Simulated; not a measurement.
## RaAlGeH (space group P3m1, from a cell of BaAlGeH)

The computed numbers are results of PBEsol, scalar-relativistic (no spin polarisation) in a plane-wave PAW code at 600 eV, 6×6×4 k-mesh, Gaussian smearing of 0.05 eV. The datasets are the program's generated set soft_2.

```cif
data_structure
_symmetry_space_group_name_H-M 'P3m1'
_symmetry_Int_Tables_number 156
_cell_length_a 4.3767
_cell_length_b 4.3767
_cell_length_c 5.3174
_cell_angle_alpha 90.000
_cell_angle_beta 90.000
_cell_angle_gamma 120.000
_cell_volume 88.21
loop_
_atom_site_label
_atom_site_type_symbol
_atom_site_symmetry_multiplicity
_atom_site_Wyckoff_symbol
_atom_site_fract_x
_atom_site_fract_y
_atom_site_fract_z
_atom_site_occupancy
Ra1 Ra 1 a 0.00000 0.00000 0.00345 1
Al1 Al 1 c 0.66667 0.33333 0.53885 1
Ge1 Ge 1 b 0.33333 0.66667 0.45873 1
H1 H 1 c 0.66667 0.33333 0.86388 1
```

The start was a prototype's sites filled with these elements, not a measured cell.

The cell above was scaled in volume, and shape and atoms were relaxed at each volume within its symmetry. Energies are counted from the cell above.

The cell is relaxed to zero pressure at this level.

```json
{"V (Å³/atom)": "21.170", "ΔE (meV/atom)": "5.47", "P from the stress (GPa)": "2.07"}
{"V (Å³/atom)": "21.611", "ΔE (meV/atom)": "1.30", "P from the stress (GPa)": "0.98"}
{"V (Å³/atom)": "22.053", "ΔE (meV/atom)": "0.00", "P from the stress (GPa)": "-0.01"}
{"V (Å³/atom)": "22.494", "ΔE (meV/atom)": "1.29", "P from the stress (GPa)": "-0.91"}
{"V (Å³/atom)": "22.935", "ΔE (meV/atom)": "4.91", "P from the stress (GPa)": "-1.71"}
```

Problem. Do the energies and the pressures agree? Compare −ΔE/ΔV between neighbouring points (1 meV/Å³ = 0.1602 GPa) with the mean of their pressures.

Solution. 
| interval (Å³/atom) | −ΔE/ΔV (GPa) | mean P (GPa) |
| --- | --- | --- |
| 21.17 to 21.61 | 1.5 | 1.5 |
| 21.61 to 22.05 | 0.5 | 0.5 |
| 22.05 to 22.49 | -0.5 | -0.5 |
| 22.49 to 22.93 | -1.3 | -1.3 |
They differ by 0.01 GPa at most.

Problem. What do the two routes give for V0, B0 and B0′?

Solution. A third-order Birch–Murnaghan fit of the energies: V0 = 22.05 Å³/atom, B0 = 47 GPa, B0′ = 4.2. A polynomial of P in ln V, with B = −dP/d ln V at P = 0: V0 = 22.05 Å³/atom, B0 = 47 GPa, B0′ = 4.2.

B0·V0 = 47.0 GPa × 22.05 Å³ = 6.47 eV/atom sets the scale: near the minimum ΔE ≈ ½ B0 V0 x², with x = V/V0 − 1, and a pressure of 0.5 GPa squeezes the volume by about 1 %. At the ends of the curve: x = −4.0 % predicts 5.1 meV/atom and the run gives 5.5; x = +4.0 % predicts 5.3 meV/atom and the run gives 4.9. The lopsidedness is anharmonic: atoms resist being pushed together more than being pulled apart.

For elements this heavy, spin–orbit coupling would shift levels and gaps; it isn't included here.

Wall time of the runs with 4 atoms in the input, where recorded: PBEsol fixed-volume relaxation (4 runs), 4.8 to 6.3 s each; PBEsol single point, 5.3 s. They ran on 4 threads of AMD EPYC 9R45 (Zen 5). Launch command: `dft run input.yaml --threads 4 --pin off --max-ram 4096MiB --backend cpu --events-out ev --progress --plain --runs-dir out`. The times give a sense of scale, and aren't a controlled comparison. The hosts were shared, and the program was a development build.
